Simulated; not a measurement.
**TeP: convergence with k mesh**

TeP:

```
Te P
1.0
    -2.73043    2.73043    2.08195
     2.73043   -2.73043    2.08195
     2.73043    2.73043   -2.08195
Te P
1 1
Cartesian
  -0.0375 0.0420 -0.0093
  -0.0051 0.0492 2.1067
```

The cell was built by a generator and needn't be a form met in nature.

The cell isn't the ideal one: atoms moved at random, drawn with an rms of 0.05 Å.

* Program: an electronic-structure code
* Task: convergence study
* Functional: PBE
* Potentials or basis: NC
* Cutoff: 1120 eV (not typed: the program's choice for these potentials)
* k mesh: 3 × 3 × 2
* Occupations: gaussian, width 0.05 eV
* Spin: no spin polarisation

These are the settings of the first run; the series varies k mesh, with any setting tied to it.

Hardware: 2 threads of Arm Neoverse V2 (shared host).

Task: The values tried are 3 × 3 × 2, 3 × 3 × 3, 4 × 4 × 3, 5 × 5 × 4, 6 × 6 × 5, 7 × 7 × 6, 9 × 9 × 8, 11 × 11 × 10, 13 × 13 × 11, loosest first. From which on does the largest force stay within 0.005 eV/Å of the tightest run that finished?

Result: From 11 × 11 × 10 on.

| k mesh | energy less the tightest run, at zero smearing (meV/atom) | pressure (GPa) | largest force (eV/Å) | SCF cycles | CPU time (s) | peak memory (GiB) |
| --- | --- | --- | --- | --- | --- | --- |
| 3 × 3 × 2 | 256.34 | 24.39 | 2.456 | 8 | 5.8 | 0.32 |
| 3 × 3 × 3 | 232.32 | 27.88 | 2.362 | 8 | 7.3 | 0.33 |
| 4 × 4 × 3 | 38.43 | 32.85 | 2.312 | 7 | 15 | 0.37 |
| 5 × 5 × 4 | -19.89 | 29.57 | 2.427 | 7 | 31 | 0.42 |
| 6 × 6 × 5 | 53.40 | 28.90 | 2.407 | 6 | 40 | 0.49 |
| 7 × 7 × 6 | -5.10 | 30.62 | 2.384 | 7 | 69 | 0.61 |
| 9 × 9 × 8 | 3.41 | 28.43 | 2.450 | 6 | 190 | 1 |
| 11 × 11 × 10 | -9.80 | 30.00 | 2.412 | 8 | 290 | 1.6 |
| 13 × 13 × 11 | 0.00 | 29.76 | 2.411 | 8 | 580 | 2.3 |

Not settled before the last step: the energy (to 1 meV/atom), the pressure (to 0.1 GPa). Meshes of other sizes hit other points, so gaps and Fermi surfaces needn't settle smoothly. The tightest run that finished is the yardstick and may itself not be fully converged.

The run has no spin-orbit coupling, so splittings on Te are missing.
